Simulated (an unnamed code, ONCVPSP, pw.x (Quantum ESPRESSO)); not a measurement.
# tungsten: does the ONCV potential hold in the solid?

| Quantity | Value |
| --- | --- |
| Element | W (Z = 74) |
| Generator | ONCVPSP 4.0.1.1 (patched build) |
| Type | optimised norm-conserving Vanderbilt (ONCV) |
| Functional | PBE |
| Relativity | scalar-relativistic |
| Frozen core | [Kr] 4d10 4f14 |
| Valence charge | 14 |
| Reference configuration | 5s2 5p6 5d4 6s2 |
| Partial waves | 5s+6s: rc 1.90 bohr, ncon 5, nbas 9, qcut 7.2 1/bohr, 3 projectors, debl 3.6 Ha; 5p: rc 1.60 bohr, ncon 4, nbas 8, qcut 7.1 1/bohr, 2 projectors, debl 3.3 Ha; 5d: rc 1.65 bohr, ncon 5, nbas 10, qcut 6.6 1/bohr, 1 projector |
| Local potential | polynomial inside 1.45 bohr (lpopt 5, dvloc0 0 Ha) |
| Core correction | none |

Atomic tests: cutoffs needed: 19 Ha and 24 Ha (the cutoffs (Ha) at which the residual kinetic energy of the hardest occupied pseudo-wave falls to 1 and 0.1 mHa per electron); ghost test: no bound ghost flagged; GHOST(+) flagged for s at 397.3 eV; largest excitation error: +3.2 meV (all-electron minus pseudo) for 5s2 5p6 5d3 6s0, out of 4 test configurations.

Crystal test: fcc W in pw.x 7.5, no spin, 14³ k-points, Fermi–Dirac smearing 0.01 Ry, cutoffs 60/240 Ry. The reference is all-electron LAPW (unnamed code) with the same functional, mesh and smearing; V0 and B0 come from Birch–Murnaghan fits to the pressures at five volumes. Errors are pseudo minus all-electron; Δ is the rms difference of the E(V) curves that follow from these fits, minima aligned, over ±6 % about the mean V0. Mesh and smearing are coarse, so the numbers serve the comparison and aren't converged zero-temperature values; the lattice is a test structure that the element need not adopt.

```tsv
V (Å³/atom)	P all-electron (GPa)	P pseudo (GPa)
15.654	15.90	12.61
16.066	7.42	4.42
16.478	-0.06	-2.80
16.890	-6.66	-9.17
17.302	-12.47	-14.76
```

All-electron: a0 = 4.039 Å (V0 = 16.47 Å³/atom), B0 = 280.9 GPa.

Pseudopotential: mean pressure error (GPa): -2.77; a0 (Å): 4.026; a0 error (%): -0.33; B0 error (%): +0.4; Δ (meV/atom): 10.0.

Question: At the middle volume, how do free energy and pressure move when the wave cutoff is lowered (ecutrho kept at four times it)?

Answer:

| cutoff (Ry) | shift of F (meV/atom) | shift of P (GPa) |
| --- | --- | --- |
| 27 | +2015.3 | -53.06 |
| 36 | +409.8 | -19.77 |
| 48 | +13.5 | -1.66 |

Input at the middle volume:

```
&control
  calculation='scf', prefix='x', pseudo_dir='./', outdir='./tmp', tstress=.true., disk_io='none'
/
&system
  ibrav=0, nat=1, ntyp=1, ecutwfc=60, ecutrho=240, nbnd=15,
  occupations='smearing', smearing='fd', degauss=0.01
/
&electrons
  conv_thr=1e-09, mixing_beta=0.4, electron_maxstep=70
/
ATOMIC_SPECIES
W 1.0 W.UPF
CELL_PARAMETERS angstrom
  0.00000000 2.01972156 2.01972156
  2.01972156 0.00000000 2.01972156
  2.01972156 2.01972156 0.00000000
ATOMIC_POSITIONS crystal
W 0.0000 0.0000 0.0000
K_POINTS automatic
14 14 14 0 0 0
```

```bash
pw.x < W.scf.in > W.scf.out
```

Lines of the output:

```
Message from routine setup:
     using ibrav=0 with symmetry is DISCOURAGED, use correct ibrav instead
     lattice parameter (alat)  =       5.3977  a.u.
     unit-cell volume          =     111.1991 (a.u.)^3
     number of electrons       =        14.00
     number of Kohn-Sham states=           15
     kinetic-energy cutoff     =      60.0000  Ry
     charge density cutoff     =     240.0000  Ry
     scf convergence threshold =      1.0E-09
     Exchange-correlation= PBE
     number of k points=   104  Fermi-Dirac smearing, width (Ry)=  0.0100
     iteration #  1     ecut=    60.00 Ry     beta= 0.40
     total energy              =    -136.91704878 Ry
     estimated scf accuracy    <       0.03847719 Ry
     iteration #  2     ecut=    60.00 Ry     beta= 0.40
     total energy              =    -136.91774800 Ry
     estimated scf accuracy    <       0.00558946 Ry
     iteration #  3     ecut=    60.00 Ry     beta= 0.40
     total energy              =    -136.91844738 Ry
     estimated scf accuracy    <       0.00032497 Ry
     iteration #  4     ecut=    60.00 Ry     beta= 0.40
     total energy              =    -136.91846381 Ry
     estimated scf accuracy    <       0.00000511 Ry
     iteration #  5     ecut=    60.00 Ry     beta= 0.40
     total energy              =    -136.91846551 Ry
     estimated scf accuracy    <       0.00000042 Ry
     iteration #  6     ecut=    60.00 Ry     beta= 0.40
     total energy              =    -136.91846558 Ry
     estimated scf accuracy    <          1.6E-09 Ry
     iteration #  7     ecut=    60.00 Ry     beta= 0.40
     total energy              =    -136.91846558 Ry
     estimated scf accuracy    <          1.2E-09 Ry
     iteration #  8     ecut=    60.00 Ry     beta= 0.40
     the Fermi energy is    21.0634 ev
!    total energy              =    -136.91846558 Ry
     estimated scf accuracy    <          2.8E-11 Ry
     smearing contrib. (-TS)   =      -0.00527574 Ry
     The total energy is F=E-TS. E is the sum of the following terms:
     one-electron contribution =     -20.72195483 Ry
     hartree contribution      =      16.80309053 Ry
     xc contribution           =     -15.27114616 Ry
     ewald contribution        =    -117.72317937 Ry
     convergence has been achieved in   8 iterations
          total   stress  (Ry/bohr**3)                   (kbar)     P=      -27.97
     Message from routine punch:
     Nothing written, as per user request (disk_io='none')
```

The run at the middle volume (104 k-points, 8 iterations) took about 11 s on one core of a shared host (Intel(R) Xeon(R) 6975P-C, 192 threads, 1512 GiB, load 50).
